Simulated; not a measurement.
Theory: DFT PBE, scalar-relativistic, plane waves, PAW. Settings: cutoff 420 eV, Γ-centred meshes spaced at most about 0.3 Å⁻¹, and about 0.25 Å⁻¹ or finer for metals (2π included), Gaussian smearing. No spin polarisation.

All energies are static (0 K, no zero-point motion).

Two relaxed structures of Zn3Cd2O5:

A. Space group I-4m2 (No. 119), tetragonal, a = 3.384 Å, c = 24.413 Å. Zn on a site of symmetry -4m2 is surrounded by 4 O at 2.01 Å; Zn on a site of symmetry 2mm has 4 O at 2.01 Å; around Cd lie 4 O at 2.21 Å; O on a site of symmetry 2mm has 4 Zn at 2.01 Å; O on a second site of symmetry 2mm has 2 Zn at 2.01 Å and 2 Cd at 2.21 Å; 1 more site not described.

B. Space group I4/mmm (No. 139), tetragonal, a = 3.245 Å, c = 22.171 Å. Zn on a site of symmetry 4mm is surrounded by 1 O at 2.04 Å and 5 O at 2.18–2.29 Å; around Zn on a site of symmetry 4/mmm lie 2 O at 2.02 Å and 4 O at 2.29 Å; Cd is surrounded by 5 O at 2.30–2.31 Å and 1 O at 2.54 Å; O on a site of symmetry 4mm has 1 Zn at 2.18 Å, 4 Cd at 2.30 Å and 1 Cd at 2.54 Å; O on a second site of symmetry 4mm is surrounded by 1 Zn at 2.02 Å, 4 Zn at 2.29 Å and 1 Cd at 2.31 Å; 1 more site not described.

Question: Which would you expect to be lower, and how large is the difference?

Answer: A is lower, by 110 meV/atom. A has Zn and Cd ordered on zinc blende sites, space group I-4m2 (No. 119), 14.0 Å³/atom and no gap on its mesh; B has Zn and Cd ordered on rock salt sites, space group I4/mmm (No. 139), 11.7 Å³/atom and no gap. Counting O atoms around Cd and Zn (those within 1.25 times the shortest such distance or 1.15 times the sum of covalent radii, 1.27 where that leaves under three; a plus sign parts nearer from farther groups; a slash parts the counts of unlike sites), A has Zn 4, Cd 4 and B has Zn 2+4/6, Cd 5+1. The lower one is the more open, so pressure narrows the difference. Both come from invented guesses. Shaken at random and relaxed again, B falls into a cell with Zn and Cd ordered on zinc blende sites, space group Imm2 (No. 44), 108 meV/atom lower, so it is a saddle point or a shallow minimum.

The zero gap of I-4m2, I4/mmm may come from the functional, which often closes small gaps. Cells without such a test can be saddle points.
